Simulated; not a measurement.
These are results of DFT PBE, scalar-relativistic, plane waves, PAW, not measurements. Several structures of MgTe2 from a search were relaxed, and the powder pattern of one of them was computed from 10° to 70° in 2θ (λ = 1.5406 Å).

Cu Kα1 powder pattern (kinematic, no thermal factors).
2θ (°) (relative intensity): 21.64 (33), 25.03 (10), 28.04 (100), 30.78 (90), 35.69 (2), 37.94 (2), 42.12 (27), 45.99 (43), 47.84 (56), 51.37 (16), 53.07 (3), 54.74 (1), 59.55 (21), 61.09 (10), 65.61 (1), 67.08 (2), 68.53 (15)

Question: Which structure gives it?
A.

```
Mg Te
1.0
     7.10887    0.00000    0.00000
     0.00000    7.10887    0.00000
     0.00000    0.00000    7.10887
Mg Te
4 8
Direct
  0.00000 0.00000 0.00000
  0.50000 0.00000 0.50000
  0.00000 0.50000 0.50000
  0.50000 0.50000 0.00000
  0.38672 0.38672 0.38672
  0.11328 0.61328 0.88672
  0.61328 0.88672 0.11328
  0.88672 0.11328 0.61328
  0.61328 0.61328 0.61328
  0.88672 0.38672 0.11328
  0.38672 0.11328 0.88672
  0.11328 0.88672 0.38672
```

B.

```
Mg Te
1.0
     4.18223    0.00000    0.00000
     0.00000    4.18223    0.00000
     0.00000    0.00000   12.43319
Mg Te
2 4
Direct
  0.00000 0.50000 0.59027
  0.50000 0.00000 0.40973
  0.00000 0.50000 0.36152
  0.50000 0.00000 0.63848
  0.00000 0.00000 0.00000
  0.50000 0.50000 0.00000
```

C.

```
Mg Te
1.0
     4.11331    0.00000    0.00000
     0.00000    4.10916    0.00000
    -0.44320    0.00000   11.28283
Mg Te
2 4
Cartesian
  2.8623 1.0273 4.4808
  0.8078 3.0819 6.8020
  3.0018 1.0273 0.4501
  0.6683 3.0819 10.8327
  2.8644 1.0273 7.3520
  0.8057 3.0819 3.9308
```

Answer: A. Its strongest line, at 2θ = 28.04°, has d = λ/(2 sin θ) = 3.179 Å and is the (2 1 0) reflection of the conventional Pa-3 cell with a = 7.109 Å. The others have their strongest lines at 30.7° (P2_1/m); 31.1° (P4/nmm). In energy it is the lowest of those shown.

These are computed cells and needn't be stable.

Time and hardware: 3 of the runs behind this (PBE cell relaxation; inputs of 6 to 12 atoms) needed 99 s to 18 min of wall time each, on one thread of Arm Neoverse V1. Launch command: `dft run input.yaml --threads 1 --pin off --max-ram 2560MiB --backend cpu --events-out ev --progress --plain --runs-dir out`. The hosts were shared, and the program was a development build.
